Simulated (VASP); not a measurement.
# OZr in VASP: a series of runs

One molecule, OZr, is run at these levels: PBE; tasks: single point, relaxation of the atoms.

All numbers are computed with VASP 6.6.1; they aren't measurements. Logs are shortened: lines on timing, memory, paths and dates and some standing lists are left out, and cuts for length are marked.

### 1 The undisturbed molecule

The cell holds a molecule in a box, 2 atoms: a = 9.000 Å, b = 9.000 Å, c = 11.000 Å, α = 90.00°, β = 90.00°, γ = 90.00°.

### 2 Single point, PBE (atoms moved at random, drawn with an rms of 0.05 Å)

INCAR

```
PREC     = Accurate       # precision mode
ENCUT    = 520            # plane-wave cutoff, eV
EDIFF    = 1E-6           # SCF threshold, eV
ISMEAR   = 0              # smearing method
SIGMA    = 0.01           # smearing width, eV
LREAL    = False          # projectors in reciprocal space
LASPH    = True           # aspherical terms in the spheres
NELM     = 60             # most SCF steps
ALGO     = Fast           # electronic algorithm
ISIF     = 2              # what is computed and relaxed
LWAVE    = False          # write WAVECAR
LCHARG   = False          # write CHGCAR
GGA      = PE             # functional
NBANDS   = 16             # bands
```

KPOINTS

```
regular mesh
0
Gamma
  1 1 1
```

POSCAR

```
ZrO
1.0
    9.0000000000      0.0000000000      0.0000000000
    0.0000000000      9.0000000000      0.0000000000
    0.0000000000      0.0000000000     11.0000000000
O Zr
1 1
Direct
    0.5087910000      0.5014860000      0.4218240000
    0.5009760000      0.5051750000      0.5807230000
```

Potentials or basis: VASP PAW PBE potentials, release 64 (O, Zr_sv).

Run with:

```
cat potpaw_PBE.64/O/POTCAR potpaw_PBE.64/Zr_sv/POTCAR > POTCAR
mpirun -np 1 vasp_gam > vasp.out
```

OUTCAR:

```text
PREC = Accurate
   ENCUT = 520
   EDIFF = 1E-6
   ISMEAR = 0
   LREAL = False
   LASPH = True
   NELM = 60
   ISIF = 2
   GGA = PE

 ion  position               nearest neighbor table
   1  0.509  0.501  0.422-   2 1.75
   2  0.501  0.505  0.581-   1 1.75

  LATTYP: Found a simple tetragonal cell.
 ALAT       =     9.0000000000
 C/A-ratio  =     1.2222222222

  Lattice vectors:

 A1 = (   9.0000000000,   0.0000000000,   0.0000000000)
 A2 = (   0.0000000000,   9.0000000000,   0.0000000000)
 A3 = (   0.0000000000,   0.0000000000,  11.0000000000)

Analysis of symmetry for initial positions (statically):
=====================================================================
 Subroutine PRICEL returns:
 Original cell was already a primitive cell.

 Routine SETGRP: Setting up the symmetry group for a
 simple tetragonal supercell.

 Subroutine GETGRP returns: Found  1 space group operations
 (whereof  1 operations were pure point group operations)
 out of a pool of 16 trial point group operations.

The static configuration has the point symmetry C_1 .

Analysis of symmetry for dynamics (positions and initial velocities):
=====================================================================
 Subroutine PRICEL returns:
 Original cell was already a primitive cell.

 Routine SETGRP: Setting up the symmetry group for a
 simple tetragonal supercell.

 Subroutine GETGRP returns: Found  1 space group operations
 (whereof  1 operations were pure point group operations)
 out of a pool of 16 trial point group operations.

The dynamic configuration has the point symmetry C_1 .

 Subroutine INISYM returns: Found  1 space group operations
 (whereof  1 operations are pure point group operations),
 and found     1 'primitive' translations

----------------------------------------------------------------------------------------

                                     Primitive cell

  volume of cell :     891.0000

  direct lattice vectors                    reciprocal lattice vectors
     9.000000000  0.000000000  0.000000000     0.111111111  0.000000000  0.000000000
     0.000000000  9.000000000  0.000000000     0.000000000  0.111111111  0.000000000
     0.000000000  0.000000000 11.000000000     0.000000000  0.000000000  0.090909091

  length of vectors
     9.000000000  9.000000000 11.000000000     0.111111111  0.111111111  0.090909091

  position of ions in fractional coordinates (direct lattice)
     0.508791000  0.501486000  0.421824000
     0.500976000  0.505175000  0.580723000

  ion indices of the primitive-cell ions
   primitive index   ion index
                 1           1
                 2           2

----------------------------------------------------------------------------------------

 KPOINTS: regular mesh

Automatic generation of k-mesh.
 Grid dimensions read from file:
 generate k-points for:    1    1    1

 Generating k-lattice:

  Cartesian coordinates                     Fractional coordinates (reciprocal lattice)
     0.111111111  0.000000000  0.000000000     1.000000000  0.000000000  0.000000000
     0.000000000  0.111111111  0.000000000     0.000000000  1.000000000  0.000000000
     0.000000000  0.000000000  0.090909091     0.000000000  0.000000000  1.000000000

  Length of vectors
     0.111111111  0.111111111  0.090909091

  Shift w.r.t. Gamma in fractional coordinates (k-lattice)
     0.000000000  0.000000000  0.000000000

 Subroutine IBZKPT returns following result:
 ===========================================

 Found      1 irreducible k-points:

 Following reciprocal coordinates:
            Coordinates               Weight
  0.000000  0.000000  0.000000      1.000000
   k-points           NKPTS =      1   k-points in BZ     NKDIM =      1   number of bands    NBANDS=     16
   number of dos      NEDOS =    301   number of ions     NIONS =      2
   total plane-waves  NPLWV = 411600
   dimension x,y,z NGX =    70 NGY =   70 NGZ =   84
   dimension x,y,z NGXF=   140 NGYF=  140 NGZF=  168
   ions per type =               1   1
   NGX,Y,Z   is equivalent  to a cutoff of  12.93, 12.93, 12.70 a.u.
   NGXF,Y,Z  is equivalent  to a cutoff of  25.86, 25.86, 25.39 a.u.
 SYSTEM =  unknown system
   PREC   = accura    normal or accurate (medium, high low for compatibility)
   ISTART =      0    job   : 0-new  1-cont  2-samecut
   ICHARG =      2    charge: 1-file 2-atom 10-const
   ISPIN  =      1    spin polarized calculation?
   LNONCOLLINEAR =      F non collinear calculations
   LSORBIT =      F    spin-orbit coupling
   LASPH  =      T    aspherical Exc in radial PAW
   ENCUT  =  520.0 eV  38.22 Ry    6.18 a.u.  16.73 16.73 20.45*2*pi/ulx,y,z
   NELM   =     60;   NELMIN=  2; NELMDL= -5     # of ELM steps
   EDIFF  = 0.1E-05   stopping-criterion for ELM
   LREAL  =      F    real-space projection
   EDIFFG = 0.1E-04   stopping-criterion for IOM
   NSW    =      0    number of steps for IOM
   IBRION =     -1    ionic relax: 0-MD 1-quasi-New 2-CG
   NFREE  =      0    steps in history (QN), initial steepest desc. (CG)
   ISIF   =      2    stress and relaxation
   ISYM   =      2    0-nonsym 1-usesym 2-fastsym
   POTIM  = 0.5000    time-step for ionic-motion
   TEBEG  =    0.0;   TEEND  =   0.0 temperature during run
   PSTRESS=    0.0 pullay stress
   NELECT =      18.0000    total number of electrons
   NUPDOWN=      -1.0000    fix difference up-down
   EMIN   =  10.00;   EMAX   =-10.00  energy-range for DOS
   EFERMI =   0.00;   METHOD = LEGACY
   ISMEAR =     0;   SIGMA  =   0.01  broadening in eV -4-tet -1-fermi 0-gaus
   EFERMI_NEDOS =   21; number of points for ismear=-14 and -15
   IALGO  =     68    algorithm
   IMIX   =      4    mixing-type and parameters
     AMIX     =   0.40;   BMIX     =  1.00
     AMIX_MAG =   1.60;   BMIX_MAG =  1.00
  volume/ion in A,a.u.               =     445.50      3006.38
  Fermi-wavevector in a.u.,A,eV,Ry     =   0.445868  0.842569  2.704816  0.198798
  Thomas-Fermi vector in A             =   1.423827
   LORBIT       =      0    0 simple, 1 ext, 2 COOP (PROOUT), +10 PAW based schemes
   GGA     = PE    functional components
   LHFCALC =     F    Hartree Fock is set to
   AEXX    =    0.0000 exact exchange contribution
   IVDW    =     0    specifies the selected vdW correction
   LEPSILON=     F    determine dielectric tensor
   LRPA    =     F    only Hartree local field effects (RPA)
 non-spin polarized calculation
 RMM-DIIS sequential band-by-band and
 Gauss-broadening in eV      SIGMA  =   0.01
  energy-cutoff  :      520.00
  volume of cell :      891.00
 maximum number of plane-waves:     12007
 NGX is ok and might be reduce to    70
   NGX = 33   NGY = 33   NGZ = 41

 number of electron      18.0000001 magnetization

 Free energy of the ion-electron system (eV)
  ---------------------------------------------------
  ext. energy  EPLUGINS =         0.00000000
  ---------------------------------------------------
  free energy    TOTEN  =       -12.57183111 eV

  energy without entropy =      -12.57183111  energy(sigma->0) =      -12.57183111

 E-fermi :  -4.0404     XC(G=0):  -1.5135

 val. band max:       -4.1717425516   @ k =   0.0000   0.0000   0.0000
 cond. band min:      -3.9618165103   @ k =   0.0000   0.0000   0.0000
 fundamental gap:      0.2099260413
 Fermi energy:        -4.0404416069

 k-point     1 :       0.0000    0.0000    0.0000
  band No.  band energies     occupation
      1     -55.0037      2.00000
      2     -33.3117      2.00000
      3     -33.0624      2.00000
      4     -33.0624      2.00000
      5     -21.3156      2.00000
      6      -8.0518      2.00000
[... 8 lines left out ...]
     15      -0.2552      0.00000
     16       0.0174      0.00000

------------------------ aborting loop because EDIFF is reached ----------------------------------------

  FORCE on cell =-STRESS in cart. coord.  units (eV):
  Direction    XX          YY          ZZ          XY          YZ          ZX
  --------------------------------------------------------------------------------------
  -------------------------------------------------------------------------------------
  Total       -0.2309505     -0.2280183     -2.2963480      0.0017711     -0.0421281      0.0892842
  in kB       -0.4152903     -0.4100176     -4.1292443      0.0031848     -0.0757539      0.1605489
  external PRESSURE =      -1.6515174 kB  Pullay stress =       0.0000000 kB

 VOLUME and BASIS-vectors are now :
 -----------------------------------------------------------------------------
  energy-cutoff  :      520.00
  volume of cell :      891.00
      direct lattice vectors                 reciprocal lattice vectors
     9.000000000  0.000000000  0.000000000     0.111111111  0.000000000  0.000000000
     0.000000000  9.000000000  0.000000000     0.000000000  0.111111111  0.000000000
     0.000000000  0.000000000 11.000000000     0.000000000  0.000000000  0.090909091

 POSITION                                       TOTAL-FORCE (eV/Angst)
 -----------------------------------------------------------------------------------
      4.57912      4.51337      4.64006        -0.051124      0.023902      1.247287
      4.50878      4.54658      6.38795         0.051124     -0.023902     -1.247287
 -----------------------------------------------------------------------------------
    total drift:                                0.000046     -0.000356     -0.003238

  FREE ENERGIE OF THE ION-ELECTRON SYSTEM (eV)
  ---------------------------------------------------
  free  energy   TOTEN  =       -12.5718311131 eV

  energy  without entropy=      -12.5718311131  energy(sigma->0) =      -12.57183111
```

It took 2.2 min on 1 thread of Intel Xeon Platinum 8375C at 2.90GHz (Ice Lake), shared host; peak memory 0.75 GiB.

What came out:

* Free energy: -12.5718 eV
* Largest force: 1.249 eV/Å
* Gap between the frontier levels: 0.21 eV

Forces in eV/Å, atoms in the order of the input:
```
O   -0.051  0.024  1.247
Zr   0.051 -0.024 -1.247
```

### 3 Relaxation of the atoms, PBE (atoms moved at random, drawn with an rms of 0.02 Å)

INCAR

```
SYSTEM = ZrO
PREC = Accurate
ENCUT = 520
EDIFF = 1E-6
ISMEAR = 0
SIGMA = 0.01
LREAL = .False.
LASPH = .True.
NELM = 80
ALGO = Normal
ISIF = 2
LWAVE = .False.
LCHARG = .False.
GGA = PE
IBRION = 2
NSW = 60
EDIFFG = -0.005
```

KPOINTS

```
regular mesh
0
Gamma
  1 1 1
  0 0 0
```

POSCAR

```
ZrO
1.0
    9.0000000000      0.0000000000      0.0000000000
    0.0000000000      9.0000000000      0.0000000000
    0.0000000000      0.0000000000     11.0000000000
O Zr
1 1
Direct
    0.5011250000      0.5030460000      0.4259060000
    0.5031160000      0.5014560000      0.5816050000
```

Potentials or basis: VASP PAW PBE potentials, release 64 (O, Zr_sv).

Run with:

```
cat potpaw_PBE.64/O/POTCAR potpaw_PBE.64/Zr_sv/POTCAR > POTCAR
mpirun -np 1 vasp_gam > vasp.out
```

OUTCAR:

```text
SYSTEM = ZrO
   PREC = Accurate
   ENCUT = 520
   EDIFF = 1E-6
   ISMEAR = 0
   LREAL = .False.
   LASPH = .True.
   NELM = 80
   ISIF = 2
   GGA = PE
   IBRION = 2
   NSW = 60
   EDIFFG = -0.005

 ion  position               nearest neighbor table
   1  0.501  0.503  0.426-   2 1.71
   2  0.503  0.501  0.582-   1 1.71

  LATTYP: Found a simple tetragonal cell.
 ALAT       =     9.0000000000
 C/A-ratio  =     1.2222222222

  Lattice vectors:

 A1 = (   9.0000000000,   0.0000000000,   0.0000000000)
 A2 = (   0.0000000000,   9.0000000000,   0.0000000000)
 A3 = (   0.0000000000,   0.0000000000,  11.0000000000)

Analysis of symmetry for initial positions (statically):
=====================================================================
 Subroutine PRICEL returns:
 Original cell was already a primitive cell.

 Routine SETGRP: Setting up the symmetry group for a
 simple tetragonal supercell.

 Subroutine GETGRP returns: Found  1 space group operations
 (whereof  1 operations were pure point group operations)
 out of a pool of 16 trial point group operations.

The static configuration has the point symmetry C_1 .
[... 130 lines left out ...]

 number of electron      17.9999999 magnetization

 Free energy of the ion-electron system (eV)
  ---------------------------------------------------
  ext. energy  EPLUGINS =         0.00000000
  ---------------------------------------------------
  free energy    TOTEN  =       -12.58741033 eV

  energy without entropy =      -12.58741033  energy(sigma->0) =      -12.58741033

------------------------ aborting loop because EDIFF is reached ----------------------------------------

  FORCE on cell =-STRESS in cart. coord.  units (eV):
  Direction    XX          YY          ZZ          XY          YZ          ZX
  --------------------------------------------------------------------------------------
  -------------------------------------------------------------------------------------
  Total       -0.2034521     -0.2034205      0.7138462     -0.0000207     -0.0062379      0.0078778
  in kB       -0.3658433     -0.3657864      1.2836232     -0.0000372     -0.0112168      0.0141657
  external PRESSURE =       0.1839978 kB  Pullay stress =       0.0000000 kB
[... 59 lines left out ...]
--------------------------------------- Ionic step        3  -------------------------------------------

 number of electron      17.9999999 magnetization

 Free energy of the ion-electron system (eV)
  ---------------------------------------------------
  ext. energy  EPLUGINS =         0.00000000
  ---------------------------------------------------
  free energy    TOTEN  =       -12.58949629 eV

  energy without entropy =      -12.58949629  energy(sigma->0) =      -12.58949629

 E-fermi :  -4.0723     XC(G=0):  -1.5129

 val. band max:       -4.1397767735   @ k =   0.0000   0.0000   0.0000
 cond. band min:      -3.9182885517   @ k =   0.0000   0.0000   0.0000
 fundamental gap:      0.2214882218
 Fermi energy:        -4.0723454798

 k-point     1 :       0.0000    0.0000    0.0000
  band No.  band energies     occupation
      1     -54.9529      2.00000
      2     -33.4095      2.00000
      3     -33.0004      2.00000
      4     -33.0004      2.00000
      5     -21.3287      2.00000
      6      -8.2373      2.00000
      7      -8.2373      2.00000
      8      -8.0716      2.00000
      9      -4.1398      2.00000
     10      -3.9183      0.00000
     11      -3.9127      0.00000
     12      -2.3133      0.00000
     13      -2.3133      0.00000
[... 27 lines left out ...]
  FREE ENERGIE OF THE ION-ELECTRON SYSTEM (eV)
  ---------------------------------------------------
  free  energy   TOTEN  =       -12.5894962863 eV

  energy  without entropy=      -12.5894962863  energy(sigma->0) =      -12.58949629

 reached required accuracy - stopping structural energy minimisation
```

OSZICAR:

```text
N       E                     dE             d eps       ncg     rms          rms(c)
DAV:   1     0.276533584151E+03    0.27653E+03   -0.58422E+03    26   0.898E+02
DAV:   2     0.739755824865E+02   -0.20256E+03   -0.19125E+03    36   0.219E+02
DAV:   3    -0.126697453927E+02   -0.86645E+02   -0.85012E+02    52   0.140E+02
[... 48 lines left out ...]
DAV:  10    -0.125894638995E+02   -0.43094E-04   -0.84629E-06    39   0.118E-02    0.355E-03
DAV:  11    -0.125894839336E+02   -0.20034E-04   -0.34647E-06    23   0.795E-03    0.959E-04
DAV:  12    -0.125894931200E+02   -0.91863E-05   -0.14974E-06    23   0.567E-03    0.157E-03
DAV:  13    -0.125894958037E+02   -0.26837E-05   -0.33064E-07    13   0.340E-03    0.121E-03
DAV:  14    -0.125894962863E+02   -0.48265E-06   -0.23273E-07    13   0.212E-03
   3 F= -.12589496E+02 E0= -.12589496E+02  d E =-.208595E-02
```

CONTCAR:

```text
ZrO
   1.00000000000000
     9.0000000000000000    0.0000000000000000    0.0000000000000000
     0.0000000000000000    9.0000000000000000    0.0000000000000000
     0.0000000000000000    0.0000000000000000   11.0000000000000000
  O               Zr
     1     1
Direct
     0.5011194279213803    0.5030500600758189    0.4254871538868053
     0.5031215720786201    0.5014519399241762    0.5820238461131957

  0.00000000E+00  0.00000000E+00  0.00000000E+00
  0.00000000E+00  0.00000000E+00  0.00000000E+00
```

Wall time 3.2 min (1 thread of Intel Xeon Platinum 8375C at 2.90GHz (Ice Lake), shared host); peak memory 0.83 GiB.

Results:

* Free energy: -12.5895 eV
* Energy gained by relaxing: 1.0 meV/atom
* Ionic steps: 3
* Gap between the frontier levels: 0.22 eV

Step by step:
| step | energy change (eV) | largest force (eV/Å) | pressure (GPa) |
| --- | --- | --- | --- |
| 1 | 0.0000 | 0.4573 | 0.02 |
| 2 | 0.0259 | 1.5552 | -0.19 |
| 3 | -0.0021 | 0.0003 | -0.03 |

Final structure:
```
O Zr
1.0
     9.00000    0.00000    0.00000
     0.00000    9.00000    0.00000
     0.00000    0.00000   11.00000
O Zr
1 1
Direct
  0.50112 0.50305 0.42549
  0.50312 0.50145 0.58202
```

### 4 The reference run

An earlier run on the cell as given: functional PBE; potentials or basis VASP PAW PBE potentials, release 64 (O, Zr_sv); cutoff 520 eV; k mesh 1 × 1 × 1; occupations gaussian, width 0.01 eV; no spin polarisation.

* Largest force: 0.520 eV/Å
* Gap between the frontier levels: 0.23 eV

### 5 The runs side by side

| task | cell | gap on the mesh (eV) | largest force (eV/Å) |
| --- | --- | --- | --- |
| single point | atoms moved at random, drawn with an rms of 0.05 Å | 0.21 | 1.25 |
| relaxation of the atoms | atoms relaxed from: atoms moved at random, drawn with an rms of 0.02 Å | 0.22 | - |
| single point | as given | 0.23 | 0.52 |

Alike in all rows: level PBE; potentials or basis VASP PAW PBE potentials, release 64 (O, Zr_sv); no spin polarisation; k mesh 1 × 1 × 1; cutoff (eV) 520; smearing gaussian 0.01 eV.

Absolute energies hang on the potentials; compare differences alone.
